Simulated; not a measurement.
Below is a relaxed structure of Ti5N2O3. The cell was found from a structure generator's guess, not taken from experiment.

These are results of DFT PBE, scalar-relativistic, plane waves, PAW, not measurements. Cutoff 420 eV, Γ-centred mesh, Gaussian smearing, no spin polarisation.

```
Ti N O
1.0
     4.71618   -2.06026    0.00000
     4.71618    2.06026    0.00000
    -1.96466    0.00000    5.64116
Ti N O
5 2 3
Direct
  0.65394 0.65394 0.81061
  0.34606 0.34606 0.18939
  0.67292 0.67292 0.34462
  0.32708 0.32708 0.65538
  0.00000 0.00000 0.00000
  0.82868 0.82868 0.67491
  0.17132 0.17132 0.32509
  0.50000 0.50000 0.50000
  0.82682 0.82682 0.15294
  0.17318 0.17318 0.84706
```

Formation energies are uncorrected and refer to the elements' standard structures at the same level (N₂, O₂ as molecules).

Task: Find its symmetry and describe it.

Result: C2/m (No. 12). Conventional cell: a = 9.432 Å, b = 4.121 Å, c = 5.973 Å, β = 109.2°. Around Ti on a site of symmetry m lie 1 O at 1.94 Å, 1 N at 2.06 Å, 3 O at 2.07–2.16 Å and 7 Ti at 2.85–3.08 Å; around Ti on a second site of symmetry m lie 3 N at 2.04–2.06 Å, 2 O at 2.12–2.13 Å and 8 Ti at 2.83–2.99 Å; around N lie 5 Ti at 2.04–2.08 Å; O on a site of symmetry 2/m is surrounded by 2 Ti at 1.94 Å and 2 Ti at 2.13 Å; 2 more sites not described.

Task: What is its formation energy per atom?

Result: −2.13 eV/atom. It lies below the elements, which doesn't yet make it stable against other compounds or structures.

Task: Is it a metal?

Result: Yes, bands cross the Fermi level on the 10×10×8 mesh.

The last run used a 10×10×8 mesh (in the run's order of axes) for its 10-atom cell and Gaussian smearing of 0.10 eV. A later test with randomly moved atoms came back to the same energy, though modes that don't fit the test's cell weren't probed.

Wall time of the runs with 10 atoms in the input, where recorded: PBE single point, 8.8 s; PBE cell relaxation (2 runs), 41 to 89 s each. They ran on 4 threads of Intel Xeon 6975P-C (Granite Rapids). Launch command: `dft run input.yaml --threads 4 --pin off --max-ram 8192MiB --backend cpu --events-out ev --progress --plain --runs-dir out`. Each time covers all that its run computed. The hosts were shared, so the times are rough. The program was a development build.
